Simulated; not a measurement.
Levels of theory for ZrSSe (Janus 2H monolayer)

All numbers come from a plane-wave code. Note: simulated data, non-magnetic, for a generated structure that need not be the stable one.

Structure: ZrSSe as a Janus 2H monolayer, at its r2SCAN minimum. The sheet's in-plane cell has a = 3.643 Å, b = 3.643 Å (γ = 120.0°), and its outermost atoms lie 3.23 Å apart along the normal. Around Zr lie 3 S at 2.58 Å and 3 Se at 2.72 Å; around S lie 3 Zr at 2.58 Å; around Se lie 3 Zr at 2.72 Å.

On this one geometry the levels give:

| level | k mesh | gap (eV) | kind | edges | least direct gap (eV) | rough cost |
| --- | --- | --- | --- | --- | --- | --- |
| LDA | 12×12×1 | 0.78 | indirect | K–Γ (0.64) → Γ–M (0.77) | 1.05 | 24 core-seconds |
| PBE | 12×12×1 | 0.89 | indirect | K–Γ (0.60) → Γ–M (0.80) | 1.14 | 30 core-seconds |
| PBE+SOC | 12×12×1 | 0.83 | indirect | K–Γ (0.64) → Γ–M (0.77) | 1.08 | 2.7 core-minutes |
| r2SCAN | 12×12×1 | 1.19 | indirect | K–Γ (0.64) → Γ–M (0.77) | 1.43 | 50 core-seconds |
| r2SCANh | 6×6×1 | 1.73 | indirect | K–Γ (0.64) → Γ–M (0.77) | 2.02 | 15 core-minutes |
| HSE06 | 6×6×1 | 1.66 | indirect | K–Γ (0.64) → Γ–M (0.77) | 2.00 | 11 core-minutes |
| PBE0 | 6×6×1 | 2.36 | indirect | K–Γ (0.64) → Γ–M (0.77) | 2.72 | 11 core-minutes |
| r2SCAN0 | 6×6×1 | 2.58 | indirect | K–Γ (0.64) → Γ–M (0.77) | 2.92 | 19 core-minutes |

PBE, PBE+SOC: smearing of 0.02 eV; the others have fixed occupations.
Wave cutoffs: 420 eV, 500 eV (r2SCAN, r2SCANh, r2SCAN0).
Points off the special ones are mesh points or PBE's searched band edges, reused at the other levels.
Costs come from shared machines and give only the order; PBE's includes the band path. The runs had 4 threads of Arm Neoverse V1, with other jobs on the host.

The HSE06 gap is indirect, 1.66 eV (K–Γ (0.64 of the way from K) to Γ–M (0.77 of the way from Γ)), below the direct gap of 2.00 eV at K–Γ (0.40 of the way from K). Spin-orbit coupling changes the PBE gap by -0.062 eV, to 0.83 eV.

r2SCAN covers 38 % of the step from PBE to HSE06, while HSE06 needs about 12 times r2SCAN's rough cost (on a coarser mesh). Spin-orbit coupling moves the least or the direct gap by up to 0.07 eV, so it is at the margin where a tenth of an eV counts. All these functionals give a gap of the same kind, indirect.

Only the levels marked +SOC include spin-orbit coupling.
